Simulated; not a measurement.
The elements of this relaxed trial crystal are hidden behind letters.

```
lattice vectors (Å)
   3.8442    0.0000    0.0000
   0.0000    3.8442    0.0000
   0.0000    0.0000    3.8442
fractional positions
X 0.0000 0.0000 0.0000
Z 0.0000 0.0000 0.5000
Z 0.5000 0.0000 0.0000
Z 0.0000 0.5000 0.0000
```

These are results of DFT PBE, scalar-relativistic, plane waves, PAW, not measurements. Settings of the last relaxation (4-atom cell): 420 eV, 12×12×12 k points, Gaussian smearing of 0.10 eV, no spin polarisation.

| Quantity | Value |
| --- | --- |
| Space group | Pm-3m (No. 221) |
| Conventional cell | a = 3.844 Å |
| Volume per atom | 14.20 Å³ |
| Density | 5.13 g/cm³ |
| Energy over the elements | −0.57 eV/atom |
| Gap on the 12×12×12 mesh of the 4-atom cell | 0 eV (a metal) |

Energies are uncorrected and count from the elements' standard states at the same level.

**Question.** X is a p-block element of period 5 and Z is a p-block element of period 2. Which elements are they?

**Answer.** X = Te, Z = O, so the formula is TeO3, here in the ReO3 type. Density times volume gives a mean mass of 5.13 × 14.20/1.6605 = 43.9 u per atom, and this set has 43.9 u. Te is surrounded by 6 O at 1.92 Å; around O lie 2 Te at 1.92 Å. Other sets within the hints have nearly the same mass, so mass alone doesn't settle it; this one was computed.

These runs have no spin–orbit coupling, which can matter for Te. Symmetry constrained the relaxation, so the result can be a saddle point.

Wall times with 4 atoms in the input, where recorded: PBE single point, 4.6 s; PBE cell relaxation (2 runs), 23 to 79 s each. They ran on one thread of Arm Neoverse V1. Launch command: `dft run input.yaml --threads 1 --pin off --max-ram 2048MiB --backend cpu --events-out ev --progress --plain --runs-dir out`. The times give a sense of scale, and aren't a controlled comparison. The hosts were shared, so the times are rough. The program was a development build.
